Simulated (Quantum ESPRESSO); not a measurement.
# HfO2 (Fm-3m): a volume series of phonon spectra, part 3 of 8

Wanted: mode Grüneisen parameters of HfO2 and a free-energy fit over volumes.

Quantum ESPRESSO 7.5; DFT PBEsol, scalar-relativistic, plane waves, PseudoDojo norm-conserving pseudopotentials.

So far. Step 2 (A first coarse run): The start is under -13 GPa at this level and looks like an insulator or semiconductor on this mesh. Step 3 (Finding the static equilibrium): After the last step pw.x solved the final cell once more on a basis chosen for it, which moves the energy without moving the atoms.

### Step 4. Self-consistent run

A tight ground state at this cell gives the energy of this member; its pressure is the stress at this cutoff, which can carry an offset from the finite basis.

File scf.in:

```
&control
   calculation = 'scf'
   prefix = 'x'
   outdir = './tmp'
   pseudo_dir = './pseudo'
   tprnfor = .true.
   tstress = .true.
/
&system
   ibrav = 0
   nat = 3
   ntyp = 2
   ecutwfc = 84.0
   occupations = 'fixed'
   nbnd = 14
/
&electrons
   conv_thr = 1.0d-12
   mixing_beta = 0.7
   electron_maxstep = 100
/
ATOMIC_SPECIES
 Hf    178.4900  Hf.upf
 O      15.9990  O.upf
CELL_PARAMETERS angstrom
     0.000000000    2.510816790    2.510816790
     2.510816790    0.000000000    2.510816790
     2.510816790    2.510816790    0.000000000
ATOMIC_POSITIONS crystal
 Hf     0.000000000   0.000000000   0.000000000
 O      0.250000000   0.250000000   0.250000000
 O      0.750000000   0.750000000   0.750000000
K_POINTS automatic
 8 8 8 0 0 0
```

The run is started by

```console
$ OMP_NUM_THREADS=1 mpirun -n 8 pw.x -nk 8 -in scf.in > scf.out
```

The program printed:

```text
[banner, memory and clock lines left out]
Program PWSCF v.7.5

     Message from routine setup:
     using ibrav=0 with symmetry is DISCOURAGED, use correct ibrav instead

     G-vector sticks info

     bravais-lattice index     =            0
     lattice parameter (alat)  =       6.7101  a.u.
     unit-cell volume          =     213.6346 (a.u.)^3
     number of atoms/cell      =            3
     number of atomic types    =            2
     number of electrons       =        24.00
     number of Kohn-Sham states=           14
     kinetic-energy cutoff     =      84.0000  Ry
     charge density cutoff     =     336.0000  Ry
     scf convergence threshold =      1.0E-12
     mixing beta               =       0.7000
     number of iterations used =            8  plain     mixing
     Exchange-correlation= PBESOL
                           (   1   4  10   8   0   0   0)

     celldm(1)=   6.710098  celldm(2)=   0.000000  celldm(3)=   0.000000
     celldm(4)=   0.000000  celldm(5)=   0.000000  celldm(6)=   0.000000

     crystal axes: (cart. coord. in units of alat)
               a(1) = (   0.000000   0.707107   0.707107 )
               a(2) = (   0.707107   0.000000   0.707107 )
               a(3) = (   0.707107   0.707107   0.000000 )

     reciprocal axes: (cart. coord. in units 2 pi/alat)
               b(1) = ( -0.707107  0.707107  0.707107 )
               b(2) = (  0.707107 -0.707107  0.707107 )
               b(3) = (  0.707107  0.707107 -0.707107 )

     PseudoPot. # 1 for Hf read from file:
     ./pseudo/Hf.upf
     Pseudo is Norm-conserving + core correction, Zval = 12.0
     Using radial grid of 1656 points,  8 beta functions with:
                l(1) =   0
                l(2) =   0
                l(3) =   1
                l(4) =   1
                l(5) =   2
                l(6) =   2
                l(7) =   3
                l(8) =   3

     PseudoPot. # 2 for O  read from file:
     ./pseudo/O.upf
     Pseudo is Norm-conserving + core correction, Zval =  6.0
     Using radial grid of  936 points,  5 beta functions with:
                l(1) =   0
                l(2) =   0
                l(3) =   1
                l(4) =   1
                l(5) =   2

     atomic species   valence    mass     pseudopotential
     Hf               12.00   178.49000     Hf( 1.00)
     O                 6.00    15.99900     O ( 1.00)

     48 Sym. Ops., with inversion, found

   Cartesian axes

     site n.     atom                  positions (alat units)
         1        Hf     tau(   1) = (   0.0000000   0.0000000   0.0000000  )
         2        O      tau(   2) = (   0.3535534   0.3535534   0.3535534  )
         3        O      tau(   3) = (   1.0606602   1.0606602   1.0606602  )

     number of k points=    29
                       cart. coord. in units 2pi/alat
        k(    1) = (   0.0000000   0.0000000   0.0000000), wk =   0.0039062
        k(    2) = (   0.0883883   0.0883883  -0.0883883), wk =   0.0312500
        k(    3) = (   0.1767767   0.1767767  -0.1767767), wk =   0.0312500
        k(    4) = (   0.2651650   0.2651650  -0.2651650), wk =   0.0312500
        k(    5) = (  -0.3535534  -0.3535534   0.3535534), wk =   0.0156250
        k(    6) = (   0.1767767   0.0000000   0.0000000), wk =   0.0234375
        k(    7) = (   0.2651650   0.0883883  -0.0883883), wk =   0.0937500
        k(    8) = (   0.3535534   0.1767767  -0.1767767), wk =   0.0937500
        k(    9) = (  -0.2651650  -0.4419417   0.4419417), wk =   0.0937500
        k(   10) = (  -0.1767767  -0.3535534   0.3535534), wk =   0.0937500
        k(   11) = (  -0.0883883  -0.2651650   0.2651650), wk =   0.0937500
        k(   12) = (   0.0000000  -0.1767767   0.1767767), wk =   0.0468750
        k(   13) = (   0.3535534   0.0000000   0.0000000), wk =   0.0234375
        k(   14) = (   0.4419417   0.0883883  -0.0883883), wk =   0.0937500
        k(   15) = (  -0.1767767  -0.5303301   0.5303301), wk =   0.0937500
        k(   16) = (  -0.0883883  -0.4419417   0.4419417), wk =   0.0937500
[...]
k(   22) = (   0.3535534   0.1767767   0.0000000), wk =   0.0937500
        k(   23) = (  -0.2651650  -0.4419417   0.6187184), wk =   0.1875000
        k(   24) = (  -0.1767767  -0.3535534   0.5303301), wk =   0.0937500
        k(   25) = (  -0.1767767  -0.5303301   0.7071068), wk =   0.0937500
        k(   26) = (  -0.0883883  -0.4419417   0.6187184), wk =   0.1875000
        k(   27) = (   0.0000000  -0.3535534   0.5303301), wk =   0.0937500
        k(   28) = (  -0.7071068   0.1767767  -0.0000000), wk =   0.0468750
        k(   29) = (  -0.7071068   0.3535534   0.0000000), wk =   0.0234375

     Dense  grid:    22219 G-vectors     FFT dimensions: (  40,  40,  40)

     Initial potential from superposition of free atoms

     starting charge      23.9983, renormalised to      24.0000
     Starting wfcs are   18 randomized atomic wfcs

     per-process dynamical memory:    21.9 Mb

     Self-consistent Calculation

     iteration #  1     ecut=    84.00 Ry     beta= 0.70
     Davidson diagonalization with overlap
     ethr =  1.00E-02,  avg # of iterations =  2.0

     total energy              =    -178.68352538 Ry
     estimated scf accuracy    <       0.99150075 Ry

     iteration #  2     ecut=    84.00 Ry     beta= 0.70
     Davidson diagonalization with overlap
     ethr =  4.13E-03,  avg # of iterations =  4.0

     total energy              =    -178.91560285 Ry
     estimated scf accuracy    <       1.28155182 Ry

     iteration #  3     ecut=    84.00 Ry     beta= 0.70
     Davidson diagonalization with overlap
     ethr =  4.13E-03,  avg # of iterations =  2.3

     total energy              =    -179.13702178 Ry
     estimated scf accuracy    <       0.01412320 Ry

     iteration #  4     ecut=    84.00 Ry     beta= 0.70
     Davidson diagonalization with overlap
     ethr =  5.88E-05,  avg # of iterations =  5.3

     total energy              =    -179.15450874 Ry
     estimated scf accuracy    <       0.07086700 Ry

     iteration #  5     ecut=    84.00 Ry     beta= 0.70
     Davidson diagonalization with overlap
     ethr =  5.88E-05,  avg # of iterations =  3.2

     total energy              =    -179.17016678 Ry
     estimated scf accuracy    <       0.00627495 Ry

     iteration #  6     ecut=    84.00 Ry     beta= 0.70
     Davidson diagonalization with overlap
     ethr =  2.61E-05,  avg # of iterations =  3.8

     total energy              =    -179.15226417 Ry
     estimated scf accuracy    <       0.04163614 Ry

     iteration #  7     ecut=    84.00 Ry     beta= 0.70
     Davidson diagonalization with overlap
[...]
iteration # 17     ecut=    84.00 Ry     beta= 0.70
     Davidson diagonalization with overlap
     ethr =  7.92E-12,  avg # of iterations =  2.0

     total energy              =    -179.16041789 Ry
     estimated scf accuracy    <          9.4E-10 Ry

     iteration # 18     ecut=    84.00 Ry     beta= 0.70
     Davidson diagonalization with overlap
     ethr =  3.90E-12,  avg # of iterations =  1.0

     total energy              =    -179.16041789 Ry
     estimated scf accuracy    <          1.1E-09 Ry

     iteration # 19     ecut=    84.00 Ry     beta= 0.70
     Davidson diagonalization with overlap
     ethr =  3.90E-12,  avg # of iterations =  1.1

     total energy              =    -179.16041789 Ry
     estimated scf accuracy    <          6.5E-10 Ry

     iteration # 20     ecut=    84.00 Ry     beta= 0.70
     Davidson diagonalization with overlap
     ethr =  2.72E-12,  avg # of iterations =  1.1

     total energy              =    -179.16041789 Ry
     estimated scf accuracy    <          3.3E-10 Ry

     iteration # 21     ecut=    84.00 Ry     beta= 0.70
     Davidson diagonalization with overlap
     ethr =  1.39E-12,  avg # of iterations =  3.5

     total energy              =    -179.16041789 Ry
     estimated scf accuracy    <          3.5E-12 Ry

     iteration # 22     ecut=    84.00 Ry     beta= 0.70
     Davidson diagonalization with overlap
     ethr =  1.00E-13,  avg # of iterations =  2.7

     total energy              =    -179.16041789 Ry
     estimated scf accuracy    <          6.1E-12 Ry

     iteration # 23     ecut=    84.00 Ry     beta= 0.70
     Davidson diagonalization with overlap
     ethr =  1.00E-13,  avg # of iterations =  1.0

     End of self-consistent calculation

          k = 0.0000 0.0000 0.0000 (  2733 PWs)   bands (ev):

   -48.2125 -16.7236 -16.7236 -16.7236  -6.1006  -2.8241   7.1259   7.1259
     7.1259  12.0701  12.0701  12.0701  16.6052  16.6052

          k = 0.0884 0.0884-0.0884 (  2755 PWs)   bands (ev):

   -48.2101 -16.8033 -16.7321 -16.7321  -5.8732  -3.0178   7.2836   7.2836
     7.5743  11.6042  11.7684  11.7684  16.9173  16.9173

          k = 0.1768 0.1768-0.1768 (  2776 PWs)   bands (ev):

   -48.2043 -16.9870 -16.7527 -16.7527  -5.3413  -3.3968   7.6704   7.6704
     8.6044  10.6782  11.2277  11.2277  17.3806  17.3806

          k = 0.2652 0.2652-0.2652 (  2797 PWs)   bands (ev):

   -48.1984 -17.1601 -16.7731 -16.7731  -4.9102  -3.5824   8.0473   8.0473
     9.5385   9.8804  10.8929  10.8929  17.4619  17.4619

          k =-0.3536-0.3536 0.3536 (  2788 PWs)   bands (ev):

   -48.1960 -17.2290 -16.7815 -16.7815  -4.8115  -3.5525   8.1895   8.1895
     9.5634   9.8798  10.8192  10.8192  17.3808  17.3808

          k = 0.1768 0.0000 0.0000 (  2766 PWs)   bands (ev):

   -48.2093 -16.8099 -16.7449 -16.7449  -5.7926  -3.0837   7.3086   7.3086
     7.8048  10.7254  12.0961  12.0961  16.8153  17.0696

          k = 0.2652 0.0884-0.0884 (  2777 PWs)   bands (ev):

   -48.2046 -16.9457 -16.7683 -16.7672  -5.3432  -3.4069   7.6037   7.6236
     8.7273   9.7179  11.7526  11.8555  17.1803  17.4094

          k = 0.3536 0.1768-0.1768 (  2782 PWs)   bands (ev):

   -48.1987 -17.1072 -16.8020 -16.7887  -4.8422  -3.6646   7.9285   7.9984
     9.1159   9.8113  11.1873  11.3850  17.4364  17.5333

          k =-0.2652-0.4419 0.4419 (  2779 PWs)   bands (ev):

   -48.1952 -17.1987 -16.8329 -16.7942  -4.6632  -3.6481   7.9259   8.3219
     8.9718  10.4373  10.8535  11.0809  17.3949  17.5302

          k =-0.1768-0.3536 0.3536 (  2794 PWs)   bands (ev):

   -48.1960 -17.1751 -16.8406 -16.7817  -4.6922  -3.6659   7.8163   8.4345
     9.1685  10.2599  10.3794  11.4609  17.2335  17.7315

          k =-0.0884-0.2652 0.2652 (  2778 PWs)   bands (ev):

   -48.2007 -17.0509 -16.8177 -16.7584  -5.0018  -3.5951   7.6302   8.1093
     9.3996   9.8100  10.4401  11.8850  17.1888  17.7819

          k = 0.0000-0.1768 0.1768 (  2764 PWs)   bands (ev):

   -48.2065 -16.8970 -16.7719 -16.7378  -5.5353  -3.2738   7.4060   7.5907
     8.2841  10.7220  11.0487  12.1178  17.0209  17.4195

          k = 0.3536 0.0000 0.0000 (  2786 PWs)   bands (ev):

   -48.2015 -17.0058 -16.7959 -16.7959  -5.0074  -3.6289   7.8419   7.8419
     8.4709   9.5292  11.9984  11.9984  17.2678  17.3746

          k = 0.4419 0.0884-0.0884 (  2777 PWs)   bands (ev):

   -48.1968 -17.1105 -16.8409 -16.8192  -4.5283  -3.8781   7.5427   8.2371
     8.3123  10.6196  11.6138  11.6419  17.2139  17.6924

          k =-0.1768-0.5303 0.5303 (  2783 PWs)   bands (ev):

   -48.1932 -17.1595 -16.9167 -16.8247  -4.3175  -3.8651   7.2111   8.5055
     8.6511  10.9432  11.3021  11.4618  17.2449  17.8918

          k =-0.0884-0.4419 0.4419 (  2777 PWs)   bands (ev):

   -48.1929 -17.1280 -16.9777 -16.8093  -4.3317  -3.8241   7.3661   8.4576
     9.0357  10.0481  11.2817  11.7438  17.1574  18.0741

          k = 0.0000-0.3536 0.3536 (  2778 PWs)   bands (ev):

[...]
k = 0.5303-0.0000 0.0000 (  2794 PWs)   bands (ev):

[...]
k =-0.0884-0.6187 0.6187 (  2786 PWs)   bands (ev):

[...]
k = 0.0000-0.5303 0.5303 (  2784 PWs)   bands (ev):

[...]
k =-0.7071 0.0000 0.0000 (  2778 PWs)   bands (ev):

[...]
k = 0.3536 0.1768 0.0000 (  2771 PWs)   bands (ev):

   -48.1999 -17.0423 -16.8366 -16.7791  -4.8759  -3.6853   7.6817   8.1480
[...]
k =-0.2652-0.4419 0.6187 (  2776 PWs)   bands (ev):

   -48.1952 -17.1270 -16.9015 -16.8024  -4.4759  -3.8306   7.6706   8.2501
[...]
k =-0.1768-0.3536 0.5303 (  2774 PWs)   bands (ev):

   -48.1932 -17.1601 -16.9273 -16.8140  -4.4066  -3.7741   7.6663   8.0688
[...]
k =-0.1768-0.5303 0.7071 (  2774 PWs)   bands (ev):

   -48.1932 -17.1593 -16.9006 -16.8404  -4.1385  -4.0460   6.9648   8.2858
     8.8961  10.9658  11.5295  11.6535  17.1329  17.9410

          k =-0.0884-0.4419 0.6187 (  2773 PWs)   bands (ev):

   -48.1913 -17.1347 -16.9897 -16.8492  -4.1297  -3.9101   6.9720   8.0132
     9.4366  10.4044  11.3509  12.1740  17.3082  18.0482

          k = 0.0000-0.3536 0.5303 (  2764 PWs)   bands (ev):

   -48.1921 -17.0867 -17.0283 -16.8307  -4.1589  -3.9385   7.4418   7.7796
     9.5893   9.9145  11.4699  11.9233  17.3013  18.0334

          k =-0.7071 0.1768-0.0000 (  2794 PWs)   bands (ev):

   -48.1905 -17.2025 -16.9270 -16.8688  -4.1838  -3.7992   6.3275   8.5364
     9.3963  10.7675  11.1566  12.5963  16.9363  18.2678

          k =-0.7071 0.3536 0.0000 (  2780 PWs)   bands (ev):

   -48.1905 -17.0671 -17.0671 -16.8702  -3.9876  -3.9876   7.2139   7.4347
    10.0485  10.0485  11.2352  12.4817  17.5760  17.9694

     highest occupied, lowest unoccupied level (ev):    12.7011   16.4835

!    total energy              =    -179.16041789 Ry
     estimated scf accuracy    <          3.7E-13 Ry

     The total energy is the sum of the following terms:
     one-electron contribution =     -24.17619115 Ry
     hartree contribution      =      27.02605181 Ry
     xc contribution           =     -45.04343426 Ry
     ewald contribution        =    -136.96684430 Ry

     convergence has been achieved in  23 iterations

     Forces acting on atoms (cartesian axes, Ry/au):

     atom    1 type  1   force =     0.00000000    0.00000000    0.00000000
     atom    2 type  2   force =     0.00000000   -0.00000000   -0.00000000
     atom    3 type  2   force =    -0.00000000    0.00000000    0.00000000

     Total force =     0.000000     Total SCF correction =     0.000000

     Computing stress (Cartesian axis) and pressure

          total   stress  (Ry/bohr**3)                   (kbar)     P=       -0.26
  -0.00000179   0.00000000  -0.00000000           -0.26        0.00       -0.00
   0.00000000  -0.00000179  -0.00000000            0.00       -0.26       -0.00
  -0.00000000  -0.00000000  -0.00000179           -0.00       -0.00       -0.26

     XML data file, charge density, pseudopotentials, collected wavefunctions
```

It took 8.1 s on 8 MPI ranks of Arm Neoverse V1, shared host.

On a basis chosen for the relaxed cell the pressure is -0.026 GPa, small enough for phonons.

(Continued in part 4 of 8.)

[Logs are printed without paths, hosts, clocks, repeated set-up lines and the standing remarks that a program may print on its own settings, such as how far it seeks lower states.]

[Hosts, paths, dates, database ids (printed as entryN), source tags and the programs' standing remarks are cut or masked in the printed files.]

[A step with changed settings may run another functional than the one named; its input shows which.]

[Of the runs on displaced cells, only some may be shown.]
